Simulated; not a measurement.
Method: DFT PBE, scalar-relativistic, plane waves, PAW. Settings: cutoff 420 eV, Γ-centred meshes spaced at most about 0.3 Å⁻¹, and about 0.25 Å⁻¹ or finer for metals (2π included), Gaussian smearing. No spin polarisation.

Temperature and zero-point effects are left out.

Compare these two cells of Ta5F2, each relaxed at this level.

1.

```
Ta F
1.0
    -1.62249    1.62249   13.14713
     1.62249   -1.62249   13.14713
     1.62249    1.62249  -13.14713
Ta F
5 2
Cartesian
  0.0000 0.0000 3.4135
  0.0000 0.0000 22.8807
  0.0000 0.0000 14.8616
  0.0000 0.0000 11.4326
  0.0000 0.0000 0.0000
  0.0000 0.0000 5.2838
  0.0000 0.0000 21.0105
```

2.

```
Ta F
1.0
     3.27947    0.00000    0.00000
     0.00000    3.27947    0.00000
     0.00000    0.00000   10.07547
Ta F
5 2
Direct
  0.50000 0.50000 0.16644
  0.50000 0.50000 0.83356
  0.00000 0.00000 0.00000
  0.00000 0.00000 0.33192
  0.00000 0.00000 0.66808
  0.00000 0.50000 0.50000
  0.50000 0.00000 0.50000
```

Question: Which would you expect to be lower, and how large is the difference?

Answer: Cell 1 is lower, by 53 meV/atom. Cell 1 has space group I4/mmm (No. 139), 19.8 Å³/atom and no gap on its mesh; cell 2 has space group P4/mmm (No. 123), 15.5 Å³/atom and no gap. Counting Ta atoms around F (those within 1.25 times the shortest such distance or 1.15 times the sum of covalent radii, 1.27 where that leaves under three), cell 1 has F 1 and cell 2 has F 4. In cell 1, around Ta on a site of symmetry 4mm lie 1 F at 1.87 Å, 4 Ta at 2.86 Å and 5 Ta at 3.24–3.41 Å; Ta on a second site of symmetry 4mm is surrounded by 8 Ta at 2.86 Å, 4 Ta at 3.24 Å and 1 Ta at 3.43 Å; F has 1 Ta at 1.87 Å; 1 more site not described. In cell 2, Ta on a site of symmetry 4mm is surrounded by 8 Ta at 2.86 Å and 5 Ta at 3.28–3.35 Å; around Ta on a site of symmetry 4/mmm lie 8 Ta at 2.86 Å and 6 Ta at 3.28–3.34 Å; F is surrounded by 4 F at 2.32 Å and 4 Ta at 2.36 Å; 1 more site not described. Both come from invented guesses.

Spin–orbit coupling, which can matter for Ta, is left out. In I4/mmm, P4/mmm an odd number of electrons in the primitive cell allows no gap without spin; a larger cell or a magnetic state could open one. A magnetic state wasn't ruled out in cells without spin, among them I4/mmm, P4/mmm. Cells relaxed within their symmetry can be saddle points.
